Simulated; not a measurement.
AsF3: from a trial structure to a relaxed crystal

Theory: DFT PBE, scalar-relativistic, plane waves, PAW. Cutoff 420 eV, Γ-centred k mesh, Gaussian smearing, no spin polarisation in the final step.

The start puts AsF3 on the AlF3 structure type (R-3c, No. 167), with As in place of Al, at a guessed volume.

```
CELL_PARAMETERS angstrom
2.80217 1.61783 4.71572
-2.80217 1.61783 4.71572
0.00000 -3.23566 4.71572
ATOMIC_POSITIONS crystal
As 0.50000 0.50000 0.50000
As 0.00000 0.00000 0.00000
F 0.17750 0.32250 0.75000
F 0.75000 0.17750 0.32250
F 0.32250 0.75000 0.17750
F 0.82250 0.67750 0.25000
F 0.25000 0.82250 0.67750
F 0.67750 0.25000 0.82250
```

Cell and atoms relax at zero pressure; the relaxation can't lower the symmetry of the start.

The zero of energy is the elements' standard structures at the same level (F₂ as a molecule); no fitted shifts are applied.

Problem. Which crystal results?

Solution. It ends in Pm-3m (No. 221). The result has the ReO3 structure. Conventional cell: a = 4.124 Å. As has 6 F at 2.06 Å; around F lie 2 As at 2.06 Å.

```xyz
4
Lattice="4.1244 0.0000 0.0000 0.0000 4.1244 0.0000 0.0000 0.0000 4.1244" Properties=species:S:1:pos:R:3 pbc="T T T"
As    0.0000    0.0000    0.0000
F     0.0000    2.0622    0.0000
F     0.0000    0.0000    2.0622
F     2.0622    0.0000    0.0000
```

Problem. What are its volume, energy, density and gap?

Solution. The volume per atom is 17.54 Å³. The density is 3.12 g/cm³. The energy over the elements is -1.945 eV/atom and the gap on the 6×6×6 mesh is 1.33 eV.

The final run used a 6×6×6 mesh on its 8-atom cell and 0.02 eV smearing. Symmetry constrained the relaxation, so the result can be a saddle point. The steps took of the order of 110 core-seconds in all.

Cost: 3 runs of about 1.9 core-minutes in all, on Intel Xeon 6975P-C (Granite Rapids) (shared hosts).